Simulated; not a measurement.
Level of theory: DFT PBE, scalar-relativistic, plane waves, PAW. All cells share a 420 eV cutoff and Γ-centred k meshes spaced at most about 0.3 Å⁻¹ (about 0.25 or finer for metals, 2π included). No spin polarisation.

These are static total energies at zero pressure.

Two forms of Mg3Si2N were relaxed alike.

A.

```
CELL_PARAMETERS angstrom
3.01461 0.00000 0.00000
0.00000 3.01461 0.00000
0.00000 0.00000 10.75960
ATOMIC_POSITIONS crystal
Mg 0.50000 0.50000 0.00000
Mg 0.00000 0.50000 0.38801
Mg 0.50000 0.00000 0.61199
Si 0.00000 0.50000 0.78669
Si 0.50000 0.00000 0.21331
N 0.00000 0.00000 0.00000
```

B.

```
CELL_PARAMETERS angstrom
4.45165 0.00000 0.00000
-2.22582 3.85524 0.00000
0.00000 0.00000 5.48169
ATOMIC_POSITIONS crystal
Mg 0.66667 0.33333 0.88908
Mg 0.33333 0.66667 0.11092
Mg 0.00000 0.00000 0.50000
Si 0.66667 0.33333 0.39413
Si 0.33333 0.66667 0.60587
N 0.00000 0.00000 0.00000
```

Task: Which would you expect to be lower, and how large is the difference?

Result: A is lower, by 86 meV/atom. A has space group P-4m2 (No. 115), 16.3 Å³/atom and no gap on its mesh; B has space group P-3m1 (No. 164), 15.7 Å³/atom and no gap. Counting Mg or Si atoms around N (for each partner element, those within 1.25 times its shortest distance or 1.15 times the sum of covalent radii, where it is the nearest in units of that sum or under 1.3; the shortest distance is added where it is long for a bond), A has N 4 and B has N 8 from 2.6 Å. The lower one is the more open, so pressure narrows the difference. Even the lower one lies +0.27 eV/atom against the reference forms of the elements (uncorrected), so neither is stable at this level. Both come from invented guesses. The lowest form computed isn't among them: it has space group P4/mmm (No. 123), 14.7 Å³/atom and lies 189 meV/atom below the best shown.

Cells relaxed within their symmetry can be saddle points. Some candidate types were left out of the draw beforehand, so a known form may be missing.
